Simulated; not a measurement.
Input of a run:

File input.yaml:

```yaml
crystal:
  lattice:
    - [0.0, 2.58333, 2.58333]
    - [2.58333, 0.0, 2.58333]
    - [2.58333, 2.58333, 0.0]
  atoms:
    - { symbol: Rh, position: [0.5, 0.5, 0.5] }
    - { symbol: Pt, position: [0.0, 0.0, 0.0] }
hamiltonian:
  xc: pbesol
  pseudopotentials: { kind: paw }
kpoints:
  mp_grid: { grid: [9, 9, 9] }
scf:
  occupations: { method: fermi_dirac, width: 0.05 }
  n_extra_bands: 6
output:
  forces: true
  stress: true
  eigenvalues: true
  dos: { projected: false, de: 0.05, nscf_kmesh: { grid: [14, 14, 14] } }
  write_density: true
  write_potential: true
  elf: true
  volumetric_format: npy
```

Potentials or basis: built-in PAW.

Launch:

```sh
$ dft run input.yaml --threads 2 --pin off --max-ram 5632MiB --backend cpu --events-out ev --progress --plain --runs-dir out
```

(1) Estimate the pressure.

(2) Estimate the density of states at the Fermi level.

(3) Predict the band gap on the k mesh.

Results:

(1) -8.0 GPa.

(2) 3.29 states/eV per cell.

(3) none (metal or under the smearing width).

Caveat: the PAW data sets come from PBE, with cores solved anew for the run's functional, which leaves a small shift of forces and pressure.

Cost: the run behind this (2 atoms in its input) took 2 s on 2 threads of Intel Xeon Platinum 8488C (Sapphire Rapids), with a peak memory of 0.38 GiB. The host was shared with other jobs. The program was a development build.
